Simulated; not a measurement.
input.yaml

```yaml
crystal:
  lattice:
    - [2.8172056632, 0.0, 0.0]
    - [-1.4086028316, 2.439771672, 0.0]
    - [0.0, 0.0, 4.5320519396]
  atoms:
    - { symbol: Al, position: [0.3333333333, 0.6666666667, 0.25] }
    - { symbol: Al, position: [0.6666666667, 0.3333333333, 0.75] }
hamiltonian:
  xc: rpbe
  pseudopotentials:
    kind: paw
    paw:
      Al: "pseudopotentials/Al.paw"
basis:
  ecutwfc: 420
  fft_grid_basis: typed
kpoints:
  mp_grid: { grid: [14, 14, 8], shift: [0, 0, 0] }
magnetization:
  spin_polarized: false
scf:
  occupations: { method: fermi_dirac, width: 0.1 }
  lower_state_search: "off"
output:
  stress: true
```

and its output:

```
Engine: dft, x86_64-unknown-linux-gnu
Pseudopotentials: kind: paw
Pseudopotential: Al, paw, valence charge 3, recommended cutoff 420 eV (normal) 
Functional definition: RPBE
  parameter kappa = 0.804
  parameter beta = 0.06672455060314922
  exchange = rpbe_x(kappa = kappa, mu = beta*pi^2/3)
  correlation = pbe_c(beta = beta)
Crystal: 2 atoms, lattice volume = 31.150 Å³
Basis set: ecut = 420 eV, 603 PW (Γ)
Bands: 7, of which v1, the nominal top of the filled ones, is band 3 counted from 1 (2 counted from 0)
Symmetry: 24 space group operations
Space group: P63/mmc (ITA 194), of the structure as read, at distance tolerance 3.1e-5 Å
k-points: 120 of 1568
Non-local potential: Al, projectors of the file, l = 0: 2, l = 1: 2, l = 2: 1
PAW form: soft (Blöchl's): semilocal exchange-correlation on the pseudo side does not see the compensation charge
PAW frozen core: Al, regenerated for the run's functional, and the local potential with it (the file was generated under x = pbe(κ = 0.804, μ = 0.2195149727645171), c = pbe(β = 0.06672455060314922))
PAW one-centre angular grid: Al, 110 points (default); XC on 64 Gauss nodes
Initial density: superposition of atomic densities (neutral atoms: chi_scale 0, normalization atom), corrected by the library's trained network
Initial wavefunctions: pseudopotential atomic-orbital guess
Functional: x = rpbe, c = pbe(β = 0.06672455060314922)
SCF iter   1: F=—  HF=-1080.770137 eV  |F-HF|=—  |Δ(HF+E_count)|=         —  Δρ=2.82e-3  dr2=2.63e-3  ethr=1.77e-3  ⟨swp⟩=5.3  Hψ=6951  notcnv=0
SCF iter   2: F=—  HF=-1080.769771 eV  |F-HF|=—  |Δ(HF+E_count)|=   3.65e-4  Δρ=1.76e-3  dr2=1.04e-3  ethr=4.38e-5  ⟨swp⟩=1.0  Hψ=1806  notcnv=0
SCF iter   3: F=—  HF=-1080.769498 eV  |F-HF|=—  |Δ(HF+E_count)|=   2.73e-4  Δρ=4.26e-5  dr2=2.57e-7  ethr=1.74e-5  ⟨swp⟩=1.0  Hψ=841  notcnv=0
SCF iter   4: F=—  HF=-1080.769498 eV  |F-HF|=—  |Δ(HF+E_count)|=   6.45e-7  Δρ=8.44e-6  dr2=2.00e-8  ethr=4.29e-9  ⟨swp⟩=2.0  Hψ=1225  notcnv=0
iter 5 did not close the SCF: its close was put off for the readings that it lacked (scf_convergence_deferred on its scf_iter line)
SCF iter   5: F=-1080.769498 eV  HF=-1080.769498 eV  |F-HF|=1.44e-10  |Δ(HF+E_count)|=   5.53e-9  Δρ=1.83e-6  dr2=6.92e-10  ethr=3.33e-10  ⟨swp⟩=1.9  Hψ=1109  notcnv=0
SCF iter   6: F=-1080.769498 eV  HF=-1080.769498 eV  |F-HF|=2.50e-12  |Δ(HF+E_count)|=  1.84e-10  Δρ=1.28e-7  dr2=2.11e-12  ethr=1.15e-11  ⟨swp⟩=1.0  Hψ=2369  notcnv=0
SCF 1 converged in 6 iterations: F = -1080.769498 eV  dr2 = 2.11e-12
SCF converged after 6 iterations
Free energy (F): -1080.769498 eV
Harris-Foulkes:  -1080.769498 eV  (|F-HF|=2.50e-12)
Internal energy: -1080.742653 eV  (E = F + TS)
E sigma→0 (E₀):  -1080.756075 eV
Entropy (-TS):   -0.026845 eV (-13.423 meV/atom)
Fermi energy:    8.674607 eV
--- Per-component energies (eV) ---
  E_band       = 24.504641
  E_kinetic    = 47.336671
  E_local      = 22.139276  (includes V_loc(G=0)·N_el)
  E_nonlocal   = 20.252571
  E_hartree    = 0.236583
  E_xc         = -80.451666
  E_vxc        = -58.701091  (∫ρ·V_xc dr)
  E_paw        = -940.348780  (= ΣΔE_a)
  E_vpaw       = -6.995951  (= ΣTr[D̂ρ^β])
  E_aug_tail   = -0.000003  (compensation charges beyond the density's cutoff)
  E_ewald      = -149.872783
  E_core_change = -0.034523  (= ΣΔE_core)
  E_smearing   = -0.026845  (= −TS)
  E_closure    = 0.000000  (closes the sum)
  Σ components = -1080.769498   (vs F -1080.769498, Δ=0.00e0)
--- Stress (GPa, compression-positive) ---
        6.570680       0.000000       0.000000
       -0.000000       6.570680       0.000000
        0.000000       0.000000       9.029171
  P = ⅓ Tr σ = 7.3902 GPa (73.902 kbar)
```

The RPBE equation of state behind this (2 atoms in its input) needed 1.2 s of wall time on 2 threads (processor not recorded). The program was a development build.
